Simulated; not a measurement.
Below is a relaxed structure of BeZn₅Te₆. The cell was found from a structure generator's guess, not taken from experiment.

The calculation used an electronic-structure code, DFT PBE, scalar-relativistic, plane waves, PAW. Cutoff 420 eV, Γ-centred mesh, Gaussian smearing, no spin polarisation.

```xyz
12
Lattice="4.3034 0.0000 0.0000 0.0000 4.3034 0.0000 0.0000 0.0000 18.3426" Properties=species:S:1:pos:R:3 pbc="T T T"
Be    0.0000    0.0000    0.0000
Zn    2.1517    2.1517    2.8977
Zn    0.0000    0.0000    6.0337
Zn    2.1517    2.1517    9.1713
Zn    0.0000    0.0000   12.3090
Zn    2.1517    2.1517   15.4449
Te    2.1517    0.0000    1.3166
Te    0.0000    2.1517    4.4648
Te    2.1517    0.0000    7.6024
Te    0.0000    2.1517   10.7402
Te    2.1517    0.0000   13.8779
Te    0.0000    2.1517   17.0260
```

The zero of energy is the elements' standard structures at the same level; no fitted shifts are applied.

(1) What space group does it have?

(2) What is its formation energy per atom?

(3) Is it a metal?

## Answers

(1) P-4m2 (No. 115), with Be and Zn ordered on zinc blende sites. Conventional cell: a = 4.303 Å, c = 18.343 Å. Around Be lie 4 Te at 2.52 Å; around Zn on a site of symmetry 2mm lie 4 Te at 2.66–2.67 Å; Zn on a second site of symmetry 2mm has 4 Te at 2.66 Å; Te on its first site has 2 Be at 2.52 Å and 2 Zn at 2.67 Å; 3 more sites not described.

(2) −0.436 eV/atom. A negative formation energy is needed for stability but isn't enough: competing phases decide.

(3) No, the gap on the 6×6×2 mesh is 1.35 eV.

The last run used a 6×6×2 mesh (in the run's order of axes) for its 12-atom cell and Gaussian smearing of 0.02 eV. These runs have no spin–orbit coupling, which can matter for Te. Kohn–Sham gaps at this level usually fall short of measured ones. The missing spin–orbit coupling can work the other way here. The reference form of Te is held partly by dispersion forces, which this level lacks. A structure relaxed within its symmetry needn't be a true minimum.

Wall time of the runs with 12 atoms in the input, where recorded: PBE single point, 1.3 s; PBE cell relaxation, 12 s. They ran on 4 threads of AMD EPYC 9R45 (Zen 5). Launch command: `dft run input.yaml --threads 4 --pin off --max-ram 8192MiB --backend cpu --events-out ev --progress --plain --runs-dir out`. The times give a sense of scale, and aren't a controlled comparison. The hosts were shared, and the program was a development build.
